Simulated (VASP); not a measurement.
# MgO: convergence, gap at finite temperature by one special displaced supercell

MgO, Fm-3m (no. 225), 2 atoms in the cell. PBE, special (one-shot) thermal displacements in a supercell; PAW potentials Mg, O (PBE set). VASP 6.6.1.

Wanted: gap renormalisation within 15 %.

Supercell: 4 × 4 × 4.

The series start from projectors and precision (levels): LREAL = False, Accurate; ENCUT (levels): 400; EDIFF (levels): 1e-6; phonon step: Accurate, LREAL = False; Supercell: 4x4x4. Each series keeps the choices made before it, and each single choice may use up half of a tolerance. Times cover all steps of a run.

## Projectors and precision (levels)

| Projectors and precision (levels) | Gap renormalisation, largest deviation against the largest value | Time (s) |
|---|---|---|
| LREAL = False, Accurate | 0 % | 5576 |
| LREAL = Auto, Normal | 0.092 % | 4218 |
| LREAL = Auto, Accurate | 0.046 % | 5162 |

Chosen: LREAL = Auto, Normal; it saves 1357.4 s of 5576.

## ENCUT (levels)

| ENCUT (levels) | Gap renormalisation, largest deviation against the largest value | Time (s) |
|---|---|---|
| 280 | 26 % | 3900 |
| 340 | 1.4 % | 4170 |
| 400 | 0.28 % | 4218 |
| 520 (reference) | 0 % | 4724 |

Chosen: 340, the loosest value from which every tighter one stays within half of the tolerance.

A joint check of all choices isn't shown.

## The input

INCAR.step1:
```
PREC = Accurate
ENCUT = 520
EDIFF = 1E-8
LREAL = F
LASPH = T
LWAVE = F
LCHARG = F
ALGO = Normal
NELM = 100
ISMEAR = 0
SIGMA = 0.01
EFERMI = MIDGAP
GGA = PE
IBRION = 2
ISIF = 3
NSW = 60
EDIFFG = -0.001
```

INCAR.step2:
```
PREC = Accurate
ENCUT = 520
EDIFF = 1E-7
LREAL = F
LASPH = T
LWAVE = F
LCHARG = F
ALGO = Normal
NELM = 100
ISMEAR = 0
SIGMA = 0.01
EFERMI = MIDGAP
GGA = PE
IBRION = 6
NFREE = 2
POTIM = 0.015
NSW = 1
PHON_LMC = T
PHON_NSTRUCT = 0
PHON_NTLIST = 2
PHON_TLIST = 0.0 300.0
KPAR = 2
```

INCAR.step3:
```
PREC = Normal
ENCUT = 340
EDIFF = 1E-6
LREAL = Auto
LASPH = T
LWAVE = F
LCHARG = F
ALGO = Normal
NELM = 100
ISMEAR = 0
SIGMA = 0.01
EFERMI = MIDGAP
GGA = PE
NCORE = 2
NBANDS = 280
```

KPOINTS.step1:
```
k-points
0
Gamma
  12 12 12
```

KPOINTS.step2:
```
Automatic mesh
0
Gamma
  2 2 2
  0 0 0
```

POSCAR.step1:
```
MgO
1.0
    0.0000000000      2.0970013927      2.0970013927
    2.0970013927      0.0000000000      2.0970013927
    2.0970013927      2.0970013927      0.0000000000
Mg O
1 1
Direct
    0.0000000000      0.0000000000      0.0000000000
    0.5000000000      0.5000000000      0.5000000000
```

POSCAR.step2:
```
Mg O
 1.0000000000000000
     0.0000000000000000    8.4933479964689358    8.4933479964689358
     8.4933479964689358    0.0000000000000000    8.4933479964689358
     8.4933479964689358    8.4933479964689358    0.0000000000000000
 Mg  O
  64  64
Direct
  0.0000000000000000  0.0000000000000000 -0.0000000000000000
  0.0000000000000000  0.0000000000000000  0.2500000000000000
  0.0000000000000000  0.0000000000000000  0.4999999999999999
 -0.0000000000000002 -0.0000000000000002  0.7500000000000002
  0.0000000000000000  0.2500000000000000 -0.0000000000000000
 -0.0000000000000001  0.2499999999999999  0.2500000000000001
  0.0000000000000000  0.2500000000000001  0.4999999999999999
 -0.0000000000000002  0.2499999999999998  0.7500000000000002
  0.0000000000000000  0.4999999999999999 -0.0000000000000000
  0.0000000000000001  0.5000000000000001  0.2499999999999999
 -0.0000000000000002  0.4999999999999998  0.5000000000000002
 -0.0000000000000001  0.4999999999999996  0.7500000000000001
  0.0000000000000000  0.7500000000000002 -0.0000000000000000
  0.0000000000000001  0.7500000000000001  0.2499999999999999
  0.0000000000000001  0.7500000000000002  0.4999999999999998
 -0.0000000000000001  0.7500000000000000  0.7500000000000001
  0.2500000000000000  0.0000000000000000 -0.0000000000000000
  0.2499999999999999 -0.0000000000000001  0.2500000000000001
  0.2500000000000001  0.0000000000000000  0.4999999999999999
  0.2499999999999998 -0.0000000000000002  0.7500000000000002
  0.2500000000000000  0.2500000000000000 -0.0000000000000000
  0.2500000000000000  0.2500000000000000  0.2500000000000000
  0.2499999999999999  0.2499999999999999  0.5000000000000001
  0.2499999999999998  0.2499999999999998  0.7500000000000002
  0.2500000000000001  0.4999999999999999 -0.0000000000000001
  0.2500000000000001  0.5000000000000001  0.2499999999999999
  0.2500000000000001  0.4999999999999999  0.4999999999999999
  0.2500000000000003  0.5000000000000002  0.7499999999999998
  0.2500000000000000  0.7500000000000002 -0.0000000000000000
  0.2499999999999999  0.7500000000000002  0.2500000000000001
  0.2499999999999999  0.7500000000000000  0.5000000000000000
  0.2499999999999999  0.7500000000000001  0.7500000000000000
  0.4999999999999999  0.0000000000000000 -0.0000000000000000
  0.5000000000000001  0.0000000000000001  0.2499999999999999
  0.4999999999999998 -0.0000000000000002  0.5000000000000002
  0.4999999999999996 -0.0000000000000001  0.7500000000000001
  0.4999999999999999  0.2500000000000000 -0.0000000000000000
  0.5000000000000001  0.2500000000000001  0.2499999999999999
  0.4999999999999999  0.2500000000000001  0.4999999999999999
  0.5000000000000002  0.2500000000000003  0.7499999999999998
  0.4999999999999999  0.4999999999999999 -0.0000000000000000
  0.4999999999999999  0.4999999999999999  0.2500000000000001
  0.4999999999999999  0.4999999999999999  0.4999999999999999
  0.4999999999999997  0.4999999999999997  0.7500000000000000
  0.4999999999999999  0.7500000000000002 -0.0000000000000000
  0.4999999999999998  0.7500000000000001  0.2500000000000002
  0.5000000000000002  0.7500000000000002  0.4999999999999998
  0.4999999999999995  0.7499999999999999  0.7500000000000002
  0.7500000000000002  0.0000000000000000 -0.0000000000000000
  0.7500000000000002  0.0000000000000002  0.2499999999999999
  0.7500000000000002  0.0000000000000001  0.4999999999999998
  0.7500000000000000 -0.0000000000000001  0.7500000000000001
  0.7500000000000002  0.2500000000000000 -0.0000000000000000
  0.7500000000000002  0.2499999999999999  0.2500000000000001
  0.7500000000000001  0.2500000000000001  0.4999999999999999
  0.7500000000000001  0.2499999999999999  0.7500000000000000
  0.7500000000000003  0.5000000000000000 -0.0000000000000001
  0.7500000000000001  0.4999999999999998  0.2500000000000002
  0.7500000000000003  0.5000000000000003  0.4999999999999997
[... 24 lines left out ...]
  0.3749999999999999  0.1250000000000000  0.8750000000000000
  0.3750000000000001  0.3750000000000001  0.1250000000000000
  0.3750000000000000  0.3750000000000000  0.3750000000000001
  0.3750000000000001  0.3750000000000001  0.6250000000000000
  0.3749999999999999  0.3749999999999999  0.8750000000000000
  0.3750000000000002  0.6250000000000001  0.1250000000000000
  0.3750000000000000  0.6250000000000000  0.3750000000000001
  0.3750000000000002  0.6250000000000002  0.6249999999999998
  0.3749999999999998  0.6249999999999998  0.8750000000000001
  0.3749999999999999  0.8750000000000001  0.1250000000000001
  0.3749999999999998  0.8750000000000000  0.3750000000000002
  0.3750000000000002  0.8750000000000002  0.6249999999999999
  0.3749999999999997  0.8749999999999999  0.8750000000000002
  0.6250000000000002  0.1250000000000001  0.1249999999999999
  0.6249999999999999  0.1249999999999999  0.3750000000000001
  0.6250000000000000  0.1250000000000001  0.6250000000000000
  0.6249999999999999  0.1250000000000000  0.8750000000000000
  0.6250000000000001  0.3750000000000002  0.1250000000000000
  0.6250000000000000  0.3750000000000000  0.3750000000000001
  0.6250000000000002  0.3750000000000002  0.6249999999999998
  0.6249999999999998  0.3749999999999998  0.8750000000000001
  0.6250000000000000  0.6250000000000000  0.1250000000000001
  0.6250000000000000  0.6250000000000000  0.3750000000000001
  0.6250000000000000  0.6250000000000000  0.6250000000000000
  0.6249999999999999  0.6249999999999999  0.8750000000000000
  0.6249999999999999  0.8750000000000000  0.1250000000000002
  0.6250000000000002  0.8750000000000001  0.3749999999999998
  0.6249999999999998  0.8750000000000000  0.6250000000000002
  0.6249999999999999  0.8750000000000000  0.8750000000000000
  0.8750000000000000  0.1250000000000000  0.1250000000000000
  0.8750000000000001  0.1250000000000002  0.3749999999999998
  0.8750000000000001  0.1250000000000003  0.6249999999999998
  0.8750000000000000  0.1250000000000000  0.8750000000000000
  0.8750000000000001  0.3749999999999999  0.1250000000000001
  0.8750000000000000  0.3749999999999998  0.3750000000000002
  0.8750000000000002  0.3750000000000002  0.6249999999999999
  0.8750000000000000  0.3749999999999998  0.8750000000000001
  0.8750000000000001  0.6250000000000000  0.1250000000000001
  0.8750000000000001  0.6250000000000002  0.3749999999999998
  0.8750000000000000  0.6249999999999999  0.6250000000000001
  0.8750000000000000  0.6249999999999999  0.8750000000000000
  0.8750000000000000  0.8750000000000000  0.1250000000000000
  0.8750000000000000  0.8750000000000000  0.3749999999999999
  0.8750000000000000  0.8750000000000000  0.6249999999999999
  0.8750000000000000  0.8750000000000000  0.8750000000000000
```

Commands (each step's output is kept before the next begins; the step before writes the POSCAR.T files):
```
cat potpaw_PBE.64/Mg/POTCAR potpaw_PBE.64/O/POTCAR > POTCAR
cp INCAR.step1 INCAR
cp KPOINTS.step1 KPOINTS
cp POSCAR.step1 POSCAR
mpirun -np 8 vasp_std > vasp.out
cp CONTCAR POSCAR
cp INCAR.step2 INCAR
cp KPOINTS.step2 KPOINTS
cp POSCAR.step2 POSCAR
mpirun -np 8 vasp_std > vasp.out
cp INCAR.step3 INCAR
mpirun -np 8 vasp_std > vasp.out
cp POSCAR.T=0. POSCAR
mpirun -np 8 vasp_std > vasp.out
cp POSCAR.T=300. POSCAR
mpirun -np 8 vasp_std > vasp.out
```

Limits: The shift is that of supercells of 128 atoms and isn't converged in their size; the gap is that between states which the supercell folds onto Gamma, and can miss the true band edges; in this polar crystal the coupling to long waves, often the larger part of the shift, is missing.

The chosen input took VASP 6.6.1 4170 s on 8 cores (AMD EPYC 7R13 (Zen 3)), a shared host.
